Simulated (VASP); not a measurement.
# PtS₂: relaxation of the cell

PtS₂, P-3m1 (no. 164), 3 atoms in the cell. OptB88-vdW; PAW potentials Pt, S (PBE set).

The cell is changed on purpose: volume scaled by 1.1.

What the run is for: cell; Relaxation passes: 3.

## Input

INCAR.step1:
```
SYSTEM = PtS2
  GGA = BO
  LUSE_VDW = .TRUE.
  AGGAC = 0.0
  PARAM1 = 0.1833333333
  PARAM2 = 0.22
  ISMEAR = 0
  SIGMA = 0.03
  LWAVE = .FALSE.
  LCHARG = .FALSE.
  NSW = 80
  PREC = Accurate
  LASPH = .TRUE.
  LREAL = .FALSE.
  ALGO = Normal
  EDIFF = 1E-6
  NELM = 120
  GGA_COMPAT = .FALSE.
  IBRION = 2
  ISIF = 3
  EDIFFG = -0.002
  NELMIN = 4
  ENCUT = 690
  EFERMI = MIDGAP
  KPAR = 2
  POTIM = 0.5
```

INCAR.step4, as INCAR.step1 but for:
```
- NSW = 80
- IBRION = 2
- ISIF = 3
- EDIFFG = -0.002
- NELMIN = 4
- POTIM = 0.5
+ ISIF = 2
```

KPOINTS:
```
Automatic mesh
0
Gamma
  9 9 6
  0 0 0
```

POSCAR.step1:
```
PtS2
1.0
    3.6575749051      0.0000000000      0.0000000000
   -1.8287874525      3.1675527841      0.0000000000
    0.0000000000      0.0000000000      5.2014530458
Pt S
1 2
Direct
    0.0000000000      0.0000000000      0.0000000000
    0.6666666667      0.3333333333      0.7730000000
    0.3333333333      0.6666666667      0.2270000000
```

Commands (each step's output is kept before the next begins):
```
cat potpaw_PBE.64/Pt/POTCAR potpaw_PBE.64/S/POTCAR > POTCAR
cp INCAR.step1 INCAR
cp POSCAR.step1 POSCAR
mpirun -np 2 vasp_std > vasp.out
cp CONTCAR POSCAR
mpirun -np 2 vasp_std > vasp.out
cp CONTCAR POSCAR
mpirun -np 2 vasp_std > vasp.out
cp CONTCAR POSCAR
cp INCAR.step4 INCAR
mpirun -np 2 vasp_std > vasp.out
```

## Result

- Volume (A^3): 56.857
- Pressure left (GPa): 0.00
- Ionic steps: 31
- SCF steps in all: 214

Ionic steps (each pass sets up its plane waves anew for its first cell):

| Pass | Step | Energy (eV) | Largest force (eV/A) | Volume (A^3/atom) | Pressure (GPa) | SCF steps |
|---|---|---|---|---|---|---|
| 1 | 1 | -9.72222 | 0.3471 | 20.0873 | -1.47 | 13 |
| 1 | 2 | -9.74630 | 0.4329 | 19.5535 | 1.48 | 8 |
| 1 | 3 | -9.74638 | 0.4390 | 19.5147 | 1.73 | 5 |
| 1 | 4 | -9.75923 | 0.0660 | 19.6096 | 0.03 | 7 |
| 1 | 5 | -9.75927 | 0.0453 | 19.6148 | -0.07 | 5 |
| 1 | 6 | -9.75974 | 0.0431 | 19.5986 | -0.12 | 5 |
| 1 | 7 | -9.76091 | 0.0364 | 19.5494 | -0.30 | 8 |
| 1 | 8 | -9.76226 | 0.0243 | 19.4494 | -0.65 | 8 |
| 1 | 9 | -9.76243 | 0.0175 | 19.3992 | -0.81 | 8 |
| 1 | 10 | -9.76265 | 0.0234 | 19.3779 | -0.73 | 5 |
| 1 | 22 | -9.76540 | 0.0025 | 18.9253 | -0.05 | 5 |
| 1 | 23 | -9.76540 | 0.0043 | 18.9309 | -0.08 | 4 |
| 1 | 24 | -9.76541 | 0.0044 | 18.9329 | -0.07 | 4 |
| 1 | 25 | -9.76542 | 0.0026 | 18.9387 | -0.05 | 5 |
| 1 | 26 | -9.76542 | 0.0008 | 18.9504 | -0.00 | 5 |
| 2 | 27 | -9.76525 | 0.0014 | 18.9504 | 0.01 | 13 |
| 2 | 28 | -9.76525 | 0.0016 | 18.9543 | -0.02 | 4 |
| 2 | 29 | -9.76525 | 0.0021 | 18.9529 | -0.01 | 4 |
| 2 | 30 | -9.76525 | 0.0007 | 18.9523 | -0.01 | 4 |
| 3 | 31 | -9.76525 | 0.0001 | 18.9523 | -0.00 | 13 |

The volume after each pass is 18.9504, 18.9523, 18.9523 A^3/atom.

VASP 6.6.1 took 1210 s on 2 cores (Intel Xeon 6975P-C (Granite Rapids)), a shared host.
